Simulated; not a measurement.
# RbBr (Fm-3m): thermal expansion under pressure

How does compression alter the response of RbBr to heat?

Main program and level: unnamed code; DFT RPBE, scalar-relativistic, plane waves, PAW.

The database entry behind the starting cell differs from later determinations by our own check (about 0.5 % short), so it need not match the best structure at ambient conditions.

## (1) Set-up

It takes space group Fm-3m (No. 225, cubic). The conventional cell has a = 6.854 Å, b = 6.854 Å, c = 6.854 Å, α = 90.00°, β = 90.00°, γ = 90.00°. Rb has 6 Br at 3.43 Å nearest. Nearest to Br lie 6 Rb at 3.43 Å. Farther neighbours and most contacts between anions are not listed.

Coordinates:

```cif
data_structure
_symmetry_space_group_name_H-M 'Fm-3m'
_symmetry_Int_Tables_number 225
_cell_length_a 6.8540
_cell_length_b 6.8540
_cell_length_c 6.8540
_cell_angle_alpha 90.000
_cell_angle_beta 90.000
_cell_angle_gamma 90.000
_cell_volume 321.98
loop_
_atom_site_label
_atom_site_type_symbol
_atom_site_symmetry_multiplicity
_atom_site_Wyckoff_symbol
_atom_site_fract_x
_atom_site_fract_y
_atom_site_fract_z
_atom_site_occupancy
Rb1 Rb 4 a 0.00000 0.00000 0.00000 1
Br1 Br 4 b 0.50000 0.00000 0.00000 1
```

## (2) A first coarse run

A cheap single point shows whether the cell is a metal or an insulator and how far it is from rest; that sets the k-mesh and the occupations of what follows.

Input file input.yaml:

```yaml
crystal:
  lattice:
    - [0.0, 3.427, 3.427]
    - [3.427, 0.0, 3.427]
    - [3.427, 3.427, 0.0]
  atoms:
    - { symbol: Rb, position: [0.0, 0.0, 0.0] }
    - { symbol: Br, position: [0.5, 0.5, 0.5] }
kpoints:
  mp_grid: { grid: [4, 4, 4] }
hamiltonian:
  xc: rpbe
scf:
  occupations: { method: gaussian, width: 0.1 }
output:
  forces: true
  stress: true
  eigenvalues: true
```

Run with:

```bash
$ dft run input.yaml --threads 4 --pin off --max-ram 8192MiB --backend cpu --events-out ev --progress --plain --runs-dir out
```

Numbers of over 12 decimals in the logs are rounded to 6 here.

Log:

```text
Engine: dft, aarch64-unknown-linux-gnu
Pseudopotentials: kind: paw
Pseudopotential: Rb, paw, valence charge 9, recommended cutoff 420 eV (normal), Rb.paw
Pseudopotential: Br, paw, valence charge 7, recommended cutoff 420 eV (normal), Br.paw
Functional definition: RPBE
  parameter kappa = 0.804
  parameter beta = 0.066725
  exchange = rpbe_x(kappa = kappa, mu = beta*pi^2/3)
  correlation = pbe_c(beta = beta)
Crystal: 2 atoms, lattice volume = 80.496 Å³
Basis set: ecut = 420 eV, 1591 PW (Γ), exchange–correlation on 72×72×72 points (8 copies of the dense FFT grid, shifted against one another)
Bands: 12, of which v1, the nominal top of the filled ones, is band 8 counted from 1 (7 counted from 0)
Symmetry: 48 space group operations
Space group: Fm-3m (ITA 225), of the structure as read, at distance tolerance 4.3e-5 Å
k-points: 8 of 64
Non-local potential: Rb, projectors of the file, l = 0: 3, l = 1: 2, l = 2: 2
Non-local potential: Br, projectors of the file, l = 0: 2, l = 1: 2, l = 2: 2
PAW form: soft (Blöchl's): semilocal exchange-correlation on the pseudo side does not see the compensation charge
PAW frozen core: Rb, regenerated for the run's functional, and the local potential with it (the file was generated under x = pbe(κ = 0.804, μ = 0.219515), c = pbe(β = 0.066725))
PAW frozen core: Br, regenerated for the run's functional, and the local potential with it (the file was generated under x = pbe(κ = 0.804, μ = 0.219515), c = pbe(β = 0.066725))
PAW one-centre angular grid: Rb, 110 points (default); XC on 64 Gauss nodes
PAW one-centre angular grid: Br, 110 points (default); XC on 64 Gauss nodes
Initial density: superposition of atomic densities (neutral atoms: chi_scale 0, normalization atom), corrected by the library's trained network
Initial wavefunctions: pseudopotential atomic-orbital guess
Functional: x = rpbe, c = pbe(β = 0.066725)
SCF iter   1: F=—  HF=-6067.090238 eV  |F-HF|=—  |Δ(HF+E_count)|=         —  Δρ=1.81e-3  dr2=3.57e-3  ethr=1.77e-3  ⟨swp⟩=8.8  Hψ=687  notcnv=0
preconditioner: auto → none  [insulator: Δε(μ)=4.715 eV  Ē_g=13.587 eV  σ=0.100 eV  W_gap=1.00  n_scr=14 (ndim 8)  ℏωp=15.5 eV  f_vac=0.082  D(μ)=0.00/eV (n_scr^D=0)  ε∞_Penn≈2.3]
SCF iter   2: F=—  HF=-6067.090291 eV  |F-HF|=—  |Δ(HF+E_count)|=   5.28e-5  Δρ=9.78e-4  dr2=4.91e-4  ethr=2.23e-5  ⟨swp⟩=2.2  Hψ=217  notcnv=0
SCF iter   3: F=—  HF=-6067.090429 eV  |F-HF|=—  |Δ(HF+E_count)|=   1.39e-4  Δρ=2.82e-4  dr2=6.51e-5  ethr=3.07e-6  ⟨swp⟩=1.9  Hψ=145  notcnv=0
SCF iter   4: F=—  HF=-6067.090448 eV  |F-HF|=—  |Δ(HF+E_count)|=   1.89e-5  Δρ=2.05e-5  dr2=1.09e-7  ethr=4.07e-7  ⟨swp⟩=2.0  Hψ=120  notcnv=0
iter 5 did not close the SCF: its close was put off for the readings that it lacked (scf_convergence_deferred on its scf_iter line)
SCF iter   5: F=-6067.090449 eV  HF=-6067.090449 eV  |F-HF|=7.63e-8  |Δ(HF+E_count)|=   3.79e-7  Δρ=8.67e-6  dr2=1.95e-8  ethr=6.80e-10  ⟨swp⟩=2.2  Hψ=164  notcnv=0
SCF iter   6: F=-6067.090449 eV  HF=-6067.090449 eV  |F-HF|=8.91e-11  |Δ(HF+E_count)|=   9.07e-8  Δρ=1.10e-6  dr2=4.77e-10  ethr=1.22e-10  ⟨swp⟩=4.0  Hψ=521  notcnv=0
SCF 1 converged in 6 iterations: F = -6067.090449 eV  dr2 = 4.77e-10
  greatest PAW one-centre occupation: 0.973 electrons in one spin orbital (limit 2), on the Rb atom at site 0 (counted from 0), in its partial waves of l = 0
SCF converged after 6 iterations
Free energy (F): -6067.090449 eV
Harris-Foulkes:  -6067.090449 eV  (|F-HF|=8.91e-11)
Internal energy: -6067.090449 eV  (E = F + TS)
E sigma→0 (E₀):  -6067.090449 eV
Fermi energy:    3.707678 eV
--- Per-component energies (eV) ---
  E_band       = -105.211690
  E_kinetic    = 328.096803
  E_local      = -799.492480  (includes V_loc(G=0)·N_el)
  E_nonlocal   = 241.825814
  E_hartree    = 207.109695
  E_xc         = -397.972742
  E_vxc        = -242.438685  (∫ρ·V_xc dr)
  E_paw        = -4876.192504  (= ΣΔE_a)
  E_vpaw       = -47.422735  (= ΣTr[D̂ρ^β])
  E_aug_tail   = -0.000001  (compensation charges beyond the density's cutoff)
  E_ewald      = -770.339449
  E_core_change = -0.125587  (= ΣΔE_core)
  E_smearing   = -0.000000  (= −TS)
  E_closure    = 0.000000  (closes the sum)
  Σ components = -6067.090449   (vs F -6067.090449, Δ=0.00e0)
--- Forces (eV/Å), atoms counted from 1 ---
  atom   1  Rb    -0.00000000     0.00000000     0.00000000
  atom   2  Br     0.00000000    -0.00000000    -0.00000000
  max |Σ_I F_I| component: 4.27e-30 eV/Å
--- Stress (GPa, compression-positive) ---
        2.307903      -0.000000      -0.000000
       -0.000000       2.307903      -0.000000
       -0.000000      -0.000000       2.307903
  P = ⅓ Tr σ = 2.3079 GPa (23.079 kbar)
--- Band table (eV; the first three rows and the last of 8) ---
  k-point 0: bands = [... 4 lower, -7.1921, 1.3555, 1.3555, 1.3555, 6.0575, 8.8283, 8.8283, 8.8283]
  k-point 1: bands = [... 4 lower, -7.1649, 0.8311, 1.1779, 1.1779, 7.3000, 8.7440, 9.5419, 9.5419]
  k-point 2: bands = [... 4 lower, -7.1380, 0.4214, 1.0144, 1.0144, 8.4785, 9.3400, 11.0058, 11.0058]
  k-point 7: bands = [... 4 lower, -7.1714, 0.8852, 1.0272, 1.0272, 8.6924, 8.6924, 9.8343, 10.1523]
```

It took 0.36 s on 4 threads of Arm Neoverse V2, shared host; peak memory 0.3 GiB; 0.93 s of CPU time.

Reading the cycles: dr2 is the Hartree energy of the density residual (eV), the measure of convergence; HF is the Harris–Foulkes estimate of the energy, which meets the free energy F at convergence.

A gap read on the k-mesh alone can miss the band edges.

Numbers from this step:

- pressure: 2.308 GPa
- gap on the k-mesh: 4.702 eV
- volume per atom: 40.25 Å³

The start is under 2.3 GPa at this level and looks like an insulator or semiconductor on this mesh.

## (3) Relaxation

Phonons are second derivatives about a minimum, so cell and atoms are relaxed first, inside the symmetry of the start.

input.yaml, the sections that differ from step 2:

```yaml
kpoints:
  mp_grid: { grid: [6, 6, 6] }
scf:
  occupations: { method: gaussian, width: 0.02 }
output:
  forces: true
  stress: true
  eigenvalues: true
  write_density: true
  write_potential: true
  elf: true
  volumetric_format: npy
relax:
  adjacent_minimum: "off"
  f_tol: 0.005
  max_steps: 80
  cell: { stress_tol: 0.05 }
# crystal, hamiltonian: as in step 2
```

Log:

```text
[...]
Crystal: 2 atoms, lattice volume = 80.496 Å³
Basis set: ecut = 420 eV, 1591 PW (Γ), exchange–correlation on 72×72×72 points (8 copies of the dense FFT grid, shifted against one another)
Bands: 12, of which v1, the nominal top of the filled ones, is band 8 counted from 1 (7 counted from 0)
Symmetry: 48 space group operations
[...]
k-points: 16 of 216
[...]
SCF iter   1: F=—  HF=-6067.090409 eV  |F-HF|=—  |Δ(HF+E_count)|=         —  Δρ=1.82e-3  dr2=3.63e-3  ethr=1.77e-3  ⟨swp⟩=8.6  Hψ=1416  notcnv=0
[...]
SCF iter   6: F=-6067.090630 eV  HF=-6067.090630 eV  |F-HF|=1.09e-11  |Δ(HF+E_count)|=   9.45e-8  Δρ=1.13e-6  dr2=5.50e-10  ethr=1.24e-10  ⟨swp⟩=7.4  Hψ=1336  notcnv=0
SCF 1 converged in 6 iterations: F = -6067.090630 eV  dr2 = 5.50e-10
[...]
relax step   1: F+E_penalty+E_count = -6067.09062982 eV  Δ(F+E_penalty+E_count) = +0.000e0 eV  max|allowed force component| = 8.184e-30 eV/Å  Δτ_max = 0.0000 Å  P = +2.306 GPa  Ω = 80.496 Å³  (6 SCF iters, dr2 threshold 1.00e-7 eV, accepted)
Crystal: 2 atoms, lattice volume = 86.527 Å³
Basis set: ecut = 420 eV, 1687 PW (Γ), exchange–correlation on 72×72×72 points (8 copies of the dense FFT grid, shifted against one another)
[...]
iter 1 solved again at ethr=2.38e-5 eV; its pass at ethr=3.10e-3 eV (dr2=3.81e-3 eV) is discarded
[...]
SCF iter   5: F=-6067.153590 eV  HF=-6067.153590 eV  |F-HF|=2.82e-7  |Δ(HF+E_count)|=   2.00e-6  Δρ=9.89e-6  dr2=6.71e-8  ethr=1.25e-9  ⟨swp⟩=12.6  Hψ=1672  notcnv=0
SCF 2 converged in 5 iterations: F = -6067.153590 eV  dr2 = 6.71e-8
relax step   2: F+E_penalty+E_count = -6067.15359023 eV  Δ(F+E_penalty+E_count) = -6.296e-2 eV  max|allowed force component| = 3.944e-30 eV/Å  Δτ_max = 0.0000 Å  P = +1.120 GPa  Ω = 86.527 Å³  energy of the carried Pulay correction = -1.346e-4 eV  (5 SCF iters, dr2 threshold 2.00e-7 eV, accepted)
Crystal: 2 atoms, lattice volume = 93.102 Å³
Basis set: ecut = 420 eV, 1837 PW (Γ), exchange–correlation on 72×72×72 points (8 copies of the dense FFT grid, shifted against one another)
[...]
SCF iter   5: F=-6067.180142 eV  HF=-6067.180142 eV  |F-HF|=2.86e-7  |Δ(HF+E_count)|=   1.77e-6  Δρ=9.90e-6  dr2=6.62e-8  ethr=1.25e-9  ⟨swp⟩=12.3  Hψ=1678  notcnv=0
SCF 3 converged in 5 iterations: F = -6067.180142 eV  dr2 = 6.62e-8
relax step   3: F+E_penalty+E_count = -6067.18014201 eV  Δ(F+E_penalty+E_count) = -2.655e-2 eV  max|allowed force component| = 4.388e-30 eV/Å  Δτ_max = 0.0000 Å  P = +0.238 GPa  Ω = 93.102 Å³  energy of the carried Pulay correction = -2.707e-4 eV  (5 SCF iters, dr2 threshold 2.00e-7 eV, accepted)
[...]
relax step   4: F+E_penalty+E_count = -6067.18174368 eV  Δ(F+E_penalty+E_count) = -1.602e-3 eV  max|allowed force component| = 5.538e-30 eV/Å  Δτ_max = 0.0000 Å  P = -0.028 GPa  Ω = 95.704 Å³  energy of the carried Pulay correction = -3.218e-4 eV  (5 SCF iters, dr2 threshold 1.41e-7 eV, accepted)
[...]
SCF iter   1: F=—  HF=-6067.181946 eV  |F-HF|=—  |Δ(HF+E_count)|=         —  Δρ=4.28e-5  dr2=2.28e-7  ethr=4.48e-6  ⟨swp⟩=3.2  Hψ=1883  notcnv=0
eigensolver tolerance schedule: the retry pair's looser diagonalisation over-reported the residual by 3145.63 of it (diagonalisation noise at an unbounded share of the residual, at the tolerance the schedule requests for it); recorded, not acted on — ethr = c·dr2/N_el stays at c = 1.0e-1
[...]
SCF iter   2: F=—  HF=-6067.181948 eV  |F-HF|=—  |Δ(HF+E_count)|=   2.16e-6  Δρ=2.14e-5  dr2=5.02e-8  ethr=1.42e-9  ⟨swp⟩=3.7  Hψ=448  notcnv=0
[...]
SCF iter   6: F=-6067.181949 eV  HF=-6067.181949 eV  |F-HF|=8.19e-12  |Δ(HF+E_count)|=  2.28e-10  Δρ=1.95e-8  dr2=2.12e-13  ethr=1.00e-12  ⟨swp⟩=6.1  Hψ=855  notcnv=0
SCF 5 converged in 6 iterations: F = -6067.181949 eV  dr2 = 2.12e-13
relax step   5: F+E_penalty+E_count = -6067.18194889 eV  Δ(F+E_penalty+E_count) = -2.052e-4 eV  max|allowed force component| = 4.257e-30 eV/Å  Δτ_max = 0.0000 Å  P = -0.027 GPa  Ω = 95.704 Å³  stress off target by 2.70e-2 GPa  SCF on the basis re-selected at this cell (its energy is not comparable with the rows above)  (6 SCF iters)
basis re-selected at this cell: Δ(F+E_penalty+E_count) = -2.052e-4 eV, ΔP = +0.001 GPa vs the last step (what re-selecting the basis moved, of the pressure what is left beyond the Pulay correction that the steps carried, after the strain that the cell walked since its last selection, with what the two solves' SCF thresholds leave and, on support functions, any second-order correction that the steps lacked; it is no m [...]
SCF converged after 6 iterations
Free energy (F): -6067.181949 eV
[...]
Internal energy: -6067.181949 eV  (E = F + TS)
E sigma→0 (E₀):  -6067.181949 eV
Fermi energy:    2.443189 eV
[...]
--- Stress (GPa, compression-positive) ---
       -0.027023      -0.000000      -0.000000
       -0.000000      -0.027023      -0.000000
       -0.000000      -0.000000      -0.027023
  P = ⅓ Tr σ = -0.0270 GPa (-0.270 kbar)
--- Band table (eV; the first three rows and the last of 16) ---
  k-point 0: bands = [... 4 lower, -8.6311, 0.3139, 0.3139, 0.3139, 4.5724, 7.6712, 7.6712, 7.6712]
  k-point 1: bands = [... 4 lower, -8.6265, 0.1100, 0.2571, 0.2571, 5.0901, 7.5403, 7.9428, 7.9428]
  k-point 2: bands = [... 4 lower, -8.6174, -0.2273, 0.1485, 0.1485, 6.2325, 7.5233, 8.6909, 8.6909]
  k-point 15: bands = [... 4 lower, -8.6350, -0.0240, 0.0333, 0.1017, 6.8105, 7.6827, 8.0916, 8.7349]
--- Relaxed structure (4 steps of the walk, 4 accepted, 1 SCFs on fresh bases) ---
  F+E_penalty+E_count = -6067.18194889 eV   max|allowed force component| = 4.257e-30 eV/Å   (the final SCF, on the basis selected at the relaxed cell)
  cell:  # Å, volume = 95.7045 Å³
    - [0, 3.630508, 3.630508]
    - [3.630508, 0, 3.630508]
    - [3.630508, 3.630508, 0]
  atoms:
    - { symbol: Rb, position: [0, 0, 0] }
    - { symbol: Br, position: [0.5, 0.5, 0.5] }
```

The job ended after 2 s (4 threads; peak memory 0.34 GiB).

Step by step:

```csv
step,energy less that of the first step (eV),largest force component (eV/Å),pressure (GPa),volume (Å³)
1,0.0000,0.0000,2.31,80.50
2,-0.0630,0.0000,1.12,86.53
3,-0.0895,0.0000,0.24,93.10
4,-0.0911,0.0000,-0.03,95.70
5*,-0.0913,0.0000,-0.03,95.70
```

Relaxation steps marked * repeat the geometry before them on a plane-wave basis chosen anew for their cell, so energy and pressure can jump there.

The run keeps the 48 symmetry operations that it works with, so distortions that break them were not tested.

```csv
"conventional cell, symmetrised",before,after,change
a (Å),6.854,7.261,+5.9 %
b (Å),6.854,7.261,+5.9 %
c (Å),6.854,7.261,+5.9 %
volume (Å³/atom),40.25,47.85,+18.9 %
```

Final coordinates:

```xyz
2
Lattice="0.0000 3.6305 3.6305 3.6305 0.0000 3.6305 3.6305 3.6305 0.0000" Properties=species:S:1:pos:R:3 pbc="T T T"
Rb    0.0000    0.0000    0.0000
Br    3.6305    3.6305    3.6305
```

This step gave:

```
pressure          : -0.02702 GPa
gap on the k-mesh : 4.258 eV
volume per atom   : 47.85 Å³
```

Valence density in the ac plane of the conventional cell at fractional y = 0.000, with atoms of Rb and Br within 0.2 Å of it. It is the smooth field of the valence electrons, not physical close to the nuclei.

Values in e/Å³, 11 rows by 16 columns, each cell a mean:
```
1.8 1.4 0.4 0.1 0.1 0.3 0.8 1.0 0.8 1.0 0.4 0.1 0.0 0.2 1.0 1.8
0.5 0.3 0.1 0.0 0.0 0.1 0.2 0.5 0.5 0.3 0.1 0.0 0.0 0.0 0.2 0.5
0.1 0.0 0.0 0.0 0.0 0.0 0.0 0.1 0.1 0.1 0.0 0.0 0.0 0.0 0.0 0.1
0.3 0.2 0.1 0.0 0.0 0.0 0.1 0.2 0.3 0.1 0.0 0.0 0.0 0.1 0.2 0.3
1.0 0.9 0.3 0.1 0.0 0.2 0.8 1.6 1.7 1.1 0.3 0.1 0.1 0.2 0.7 1.0
0.4 1.0 0.5 0.1 0.1 0.3 1.3 1.9 1.6 1.7 0.5 0.1 0.1 0.3 1.0 0.7
0.9 0.7 0.3 0.1 0.0 0.1 0.5 1.2 1.4 0.8 0.2 0.0 0.0 0.2 0.5 0.9
0.2 0.1 0.1 0.0 0.0 0.0 0.1 0.1 0.1 0.1 0.0 0.0 0.0 0.0 0.1 0.2
0.1 0.0 0.0 0.0 0.0 0.0 0.1 0.1 0.1 0.1 0.0 0.0 0.0 0.0 0.0 0.1
0.9 0.5 0.1 0.0 0.0 0.1 0.4 0.7 0.7 0.5 0.2 0.1 0.0 0.1 0.3 0.8
1.7 1.6 0.5 0.1 0.1 0.3 0.9 0.8 0.6 1.0 0.5 0.1 0.1 0.2 1.2 1.9
```
Columns run along a (7.3 Å), rows up along c (7.3 Å), edges of the conventional cell, whose origin can differ from the input's. Atoms in or near the plane, at fractional coordinates: Rb at (0.00, 0.00), Rb at (0.50, 0.50), Br at (0.50, 0.00), Br at (0.00, 0.50).

Electrostatic potential energy in the ac plane of the conventional cell at fractional y = 0.000, with atoms of Rb and Br within 0.2 Å of it. With pseudopotentials it is smooth inside the atoms' cores, unlike the true potential.

Values in eV, 11 rows by 16 columns, each cell a mean:
```
-73 -38  -4   3   5   4 -17 -56 -62 -32   0   5   4   0 -21 -66
 -7  -2   2   5   6   6   4  -1  -3   2   6   6   5   3   0  -5
  4   5   5   6   6   6   5   5   5   5   6   6   6   5   5   5
  3   5   6   6   5   4   2  -1  -1   1   3   5   6   6   5   3
-48 -21   2   6   5   1 -14 -49 -57 -26  -2   4   6   4  -9 -41
-74 -47  -2   5   4  -1 -32 -83 -84 -56  -7   3   5   3 -27 -70
-31 -10   4   6   5   2  -7 -31 -38 -14   0   4   6   5  -3 -25
  4   5   6   6   6   5   3   2   2   3   4   5   6   6   6   5
  3   4   5   5   6   6   6   5   5   6   6   6   6   5   4   3
-18  -7   1   4   6   6   2 -11 -15  -2   5   6   5   3  -3 -15
-83 -49  -6   3   5   3 -23 -66 -71 -42  -1   5   4  -1 -28 -78
```
Columns run along a (7.3 Å; values clipped at the 3rd and 97th percentile), rows up along c (7.3 Å), edges of the conventional cell, whose origin can differ from the input's. Atoms in or near the plane, at fractional coordinates: Rb at (0.00, 0.00), Rb at (0.50, 0.50), Br at (0.50, 0.00), Br at (0.00, 0.50).

ELF in the ac plane of the conventional cell at fractional y = 0.000, with atoms of Rb and Br within 0.2 Å of it. It is the smooth field of the valence electrons, not physical close to the nuclei.

Ten even steps from '0' (0.01) to '9' (0.86), each cell a mean:
```
48960289821699503895
99940279987998402799
98610158999997300478
32100035788764100023
00000001222210000000
54320000001000001345
99862001466530004789
99983016999973016999
48994028987995027996
04995039941796128971
16995038954896028982
79984027999994027998
99973004789861015899
87641000233210003578
22100000000000000122
10000013455432000000
65300047899986200146
99730169999998301699
79950279964899402898
17961289710499503994
```
Columns run along a (7.3 Å), rows up along c (7.3 Å), edges of the conventional cell, whose origin can differ from the input's. Atoms in or near the plane, at fractional coordinates: Rb at (0.00, 0.00), Rb at (0.50, 0.50), Br at (0.50, 0.00), Br at (0.00, 0.50).

The relaxation ends with a pressure of -0.03 GPa.

[end of part 1 of 4]

[Logs are printed without paths, hosts, clocks, repeated set-up lines and the standing remarks that a program may print on its own settings, such as how far it seeks lower states.]

[Hosts, paths, dates, database ids (printed as entryN), source tags and the programs' standing remarks are cut or masked in the printed files.]

[A step with changed settings may run another functional than the one named; its input shows which.]
